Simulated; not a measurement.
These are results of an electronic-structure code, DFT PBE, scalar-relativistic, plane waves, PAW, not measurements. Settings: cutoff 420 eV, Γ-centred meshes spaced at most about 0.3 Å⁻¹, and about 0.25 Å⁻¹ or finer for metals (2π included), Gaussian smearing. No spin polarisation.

These are static total energies at zero pressure.

**Question.** Which of these relaxed structures of Ba2Br is the lowest in energy?
A.

```xyz
3
Lattice="2.2362 1.2911 8.4095 -2.2362 1.2911 8.4095 0.0000 -2.5821 8.4095" Properties=species:S:1:pos:R:3 pbc="T T T"
Ba    0.0000    0.0000   19.1457
Ba    0.0000    0.0000    6.0829
Br    0.0000    0.0000    0.0000
```

B.

```xyz
3
Lattice="4.7136 0.0000 0.0000 0.0000 4.7136 0.0000 0.0000 0.0000 6.5378" Properties=species:S:1:pos:R:3 pbc="T T T"
Ba    0.0000    0.0000    0.0000
Ba    2.3568    2.3568    3.2689
Br    2.3568    2.3568    0.0000
```

C.

```xyz
3
Lattice="0.0000 4.0112 4.0112 4.0112 0.0000 4.0112 4.0112 4.0112 0.0000" Properties=species:S:1:pos:R:3 pbc="T T T"
Ba    2.0056    2.0056    2.0056
Ba    6.0168    6.0168    6.0168
Br    0.0000    0.0000    0.0000
```

**Answer.** A. The next of these, B, lies 12 meV/atom higher. Forms: A anti-cadmium chloride type, R-3m; B P4/mmm; C anti-fluorite type, Fm-3m. Counting Br atoms around Ba (those within 1.25 times the shortest such distance or 1.15 times the sum of covalent radii; a slash parts the counts of unlike sites): A has Ba 3; B has Ba 2/4; C has Ba 4. All come from invented guesses.

For metals, differences of a few meV/atom aren't resolved. In R-3m, P4/mmm, Fm-3m an odd number of electrons in the primitive cell allows no gap without spin; a larger cell or a magnetic state could open one. A magnetic state wasn't ruled out in cells without spin, among them R-3m, P4/mmm, Fm-3m. Cells relaxed within their symmetry can be saddle points. Some structure types and database cells were kept out of the candidates from the start, so a known form may be missing.
